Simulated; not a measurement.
A frame of SiO$_{2}$ from dynamics at 3400 K, with the forces (eV/Å) computed on a k mesh in the last three columns. Theory: DFT PBE, scalar-relativistic, plane waves, PAW.

Cutoff 420 eV; k points 3×3×3 on the computed 18-atom cell (Γ-centred); Fermi–Dirac smearing, width 0.29 eV; no spin polarisation.

```xyz
18
Lattice="6.345 -0.169 0.158 -0.169 6.474 -0.262 0.158 -0.262 6.328" Properties=species:S:1:pos:R:3:forces:R:3 pbc="T T T"
Si    3.401    2.880    5.761    1.230   -3.870  -12.670
Si    1.258    0.935    4.885    2.910   -3.870    3.100
Si    1.708    4.801    1.353   -4.130   -1.710    2.260
Si    5.479    1.640    0.381    4.530   -0.220   -0.770
Si    5.979   -0.074    2.647    2.200    0.010   -0.110
Si    1.926    4.571    3.754    3.150    2.630    0.810
O     2.623    3.668    0.608   -3.350    2.900    8.330
O     5.175    0.976    1.704   -3.470   -1.010    2.930
O     1.358    3.560    2.724   -0.550   -0.190   -1.590
O     2.379    5.816    2.387    0.730   -0.520   -0.190
O     0.796    1.582    0.365   -1.780    0.420   -4.250
O     2.575    1.720    4.647    3.430    2.590    2.610
O     0.024    5.144    1.122    2.820    1.730   -1.740
O     5.584    5.308    3.371   -2.490   -3.140    3.660
O     4.944    2.287    5.648   -0.770    0.890    0.830
O     1.628    5.802    4.717   -2.500    2.000    1.960
O     3.163    4.084    4.734    0.820    0.370   -1.630
O     0.323    1.183    3.708   -2.790    1.010   -3.550
```

Static pressure 9.3 GPa (no kinetic part), a gap on the mesh of 0.67 eV.

Counting as bonded all pairs within 1.2 times the summed covalent radii:

```
atom → neighbour mean count mean length (Å) spread (Å)
          O → Si        1.92             1.66        0.14
          Si → O        3.83             1.66        0.14
         Si → Si        0.67             2.54        0.11
```

Angles between all pairs of such bonds at an atom (mean ± spread): 121 ± 21° at O, 102 ± 27° at Si.

An odd mesh misses points on the zone edge, so a gap read on it can be too wide.

Cost: 1 run of about 1.1 core-minutes, on Intel Xeon Processor @ 2.50GHz (Skylake/Cascade Lake) (shared hosts).